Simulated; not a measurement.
Input

```yaml
crystal:
  lattice:
    - [3.5678314525, 0.0, 0.0]
    - [-1.7839157262, 3.0898326743, 0.0]
    - [0.0, 0.0, 2.2056433664]
  atoms:
    - { symbol: Be, position: [1.0, 0.0, 0.0] }
    - { symbol: Be, position: [0.3333333333, 0.6666666667, 0.5] }
    - { symbol: Be, position: [0.6666666667, 0.3333333333, 0.5] }
hamiltonian:
  xc: blyp
  pseudopotentials:
    kind: paw
    paw:
      Be: "pseudopotentials/Be.paw"
basis:
  ecutwfc: 420
  fft_grid_basis: typed
kpoints:
  mp_grid: { grid: [13, 13, 19], shift: [0, 0, 0] }
magnetization:
  spin_polarized: false
scf:
  occupations: { method: fermi_dirac, width: 0.1 }
```

Terminal output

```
Engine: dft, x86_64-unknown-linux-gnu
Pseudopotentials: kind: paw
Pseudopotential: Be, paw, valence charge 2, recommended cutoff 420 eV (normal) 
Functional definition: BLYP
  parameter beta = 0.0042
  parameter a = 0.04918
  parameter b = 0.132
  parameter c = 0.2533
  parameter d = 0.349
  exchange = b88_x(beta = beta)
  correlation = lyp_c(a = a, b = b, c = c, d = d)
Crystal: 3 atoms, lattice volume = 24.315 Å³
Basis set: ecut = 420 eV, 445 PW (Γ), exchange–correlation on 48×48×30 points (8 copies of the dense FFT grid, shifted against one another)
Bands: 7, of which v1, the nominal top of the filled ones, is band 3 counted from 1 (2 counted from 0)
Symmetry: 24 space group operations
Space group: P6/mmm (ITA 191), of the structure as read, at distance tolerance 2.9e-5 Å
k-points: 210 of 3211
Non-local potential: Be, projectors of the file, l = 0: 2, l = 1: 2, l = 2: 1
PAW form: soft (Blöchl's): semilocal exchange-correlation on the pseudo side does not see the compensation charge
PAW frozen core: Be, regenerated for the run's functional, and the local potential with it (the file was generated under x = pbe(κ = 0.804, μ = 0.2195149727645171), c = pbe(β = 0.06672455060314922))
PAW one-centre angular grid: Be, 110 points (default); XC on 64 Gauss nodes
Initial density: superposition of atomic densities (neutral atoms: chi_scale 0, normalization atom), corrected by the library's trained network
Initial wavefunctions: pseudopotential atomic-orbital guess
Functional: x = b88, c = lyp
SCF iter   1: F=—  HF=-278.054652 eV  |F-HF|=—  |Δ(HF+E_count)|=         —  Δρ=3.12e-3  dr2=1.82e-3  ethr=1.77e-3  ⟨swp⟩=5.5  Hψ=11536  notcnv=0
SCF iter   2: F=—  HF=-278.054239 eV  |F-HF|=—  |Δ(HF+E_count)|=   4.13e-4  Δρ=1.94e-3  dr2=7.10e-4  ethr=3.03e-5  ⟨swp⟩=1.0  Hψ=3165  notcnv=0
SCF iter   3: F=—  HF=-278.054211 eV  |F-HF|=—  |Δ(HF+E_count)|=   2.82e-5  Δρ=8.30e-5  dr2=1.01e-6  ethr=1.18e-5  ⟨swp⟩=2.0  Hψ=2095  notcnv=0
SCF iter   4: F=—  HF=-278.054306 eV  |F-HF|=—  |Δ(HF+E_count)|=   9.54e-5  Δρ=7.74e-6  dr2=9.49e-9  ethr=1.68e-8  ⟨swp⟩=2.0  Hψ=2112  notcnv=0
iter 5 did not close the SCF: its close was put off for the readings that it lacked (scf_convergence_deferred on its scf_iter line)
SCF iter   5: F=-278.054306 eV  HF=-278.054306 eV  |F-HF|=1.17e-10  |Δ(HF+E_count)|=   1.23e-8  Δρ=1.57e-6  dr2=7.99e-10  ethr=1.58e-10  ⟨swp⟩=2.0  Hψ=2121  notcnv=0
SCF iter   6: F=-278.054306 eV  HF=-278.054306 eV  |F-HF|=7.39e-11  |Δ(HF+E_count)|=  8.37e-11  Δρ=5.52e-7  dr2=5.16e-11  ethr=1.33e-11  ⟨swp⟩=1.0  Hψ=4171  notcnv=0
SCF 1 converged in 6 iterations: F = -278.054306 eV  dr2 = 5.16e-11
SCF converged after 6 iterations
Free energy (F): -278.054306 eV
Harris-Foulkes:  -278.054306 eV  (|F-HF|=7.39e-11)
Internal energy: -278.036080 eV  (E = F + TS)
E sigma→0 (E₀):  -278.045193 eV
Entropy (-TS):   -0.018226 eV (-6.075 meV/atom)
Fermi energy:    8.892578 eV
--- Per-component energies (eV) ---
  E_band       = 20.669183
  E_kinetic    = 62.657904
  E_local      = 7.124991  (includes V_loc(G=0)·N_el)
  E_nonlocal   = 14.266600
  E_hartree    = 0.098666
  E_xc         = -56.314760
  E_vxc        = -58.682951  (∫ρ·V_xc dr)
  E_paw        = -181.862868  (= ΣΔE_a)
  E_vpaw       = -4.894694  (= ΣTr[D̂ρ^β])
  E_aug_tail   = -0.000002  (compensation charges beyond the density's cutoff)
  E_ewald      = -124.006387
  E_core_change = -0.000225  (= ΣΔE_core)
  E_smearing   = -0.018226  (= −TS)
  E_closure    = 0.000000  (closes the sum)
  Σ components = -278.054306   (vs F -278.054306, Δ=0.00e0)
```

Run time: the run behind this (3 atoms in its input) took 0.6 s of wall time on 2 threads of Intel Xeon 6975P-C (Granite Rapids). The host was shared, and the program was a development build.
